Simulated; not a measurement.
## 119Sn Mössbauer parameters in SnS2 under strain

Cell: a COD entry, relaxed with PBE at fixed cell and then changed (z stretched by 3 %, ions relaxed).

```yaml
crystal:
  lattice:
    - [3.60500, 0.00000, 0.00000]
    - [-1.80250, 3.12202, 0.00000]
    - [0.00000, 0.00000, 5.62380]
  atoms:
    - { symbol: Sn, position: [0.00000, 0.00000, 0.00000] }
    - { symbol: S, position: [0.66667, 0.33333, 0.73531] }
    - { symbol: S, position: [0.33333, 0.66667, 0.26469] }
```

Atom numbers follow the list; atoms alike are taken as one site, whose name carries the number of the first.

Method: Kohn–Sham DFT, PBE, plane waves and PAW, scalar-relativistic, 420 eV cutoff, Γ-centred 14×14×8 k-points, Fermi–Dirac smearing 0.02 eV.

Isomer shifts (against SnO₂) follow from the electron density at the nucleus, δ = α(ρ − ρ₀), with α = 0.099 mm s⁻¹ a₀³ and ρ₀ = 183191.44 a₀⁻³ from a line fitted to 8 measured compounds at this level of theory (rms miss 0.12 mm/s). ΔE_Q = ½eQV_zz(1 + η²/3)^½ with Q = -0.132 b for the 23.9 keV state.

(1) Where do the absorption lines lie?

## Answers

(1) Sn (1 atom a cell): δ = 1.05, |ΔE_Q| = 0.05 mm/s, a doublet too narrow to resolve, seen as one line at 1.05 mm/s.

Without spin–orbit coupling (the program notes it for Sn) the gradients can shift by some per cent, and by up to a factor of two, as the program warns. At this changed cell the PBE pressure is 6 GPa.

The relaxation (3 steps) took 14 s of wall time (14 s of CPU time) and 0.56 GiB at its peak, on 1 thread of Intel Xeon 6975P-C (Granite Rapids) (x86_64; 16 cores open to the job, memory cap 3.0 GiB, no GPU), a shared host with a load of 0.6 a core.
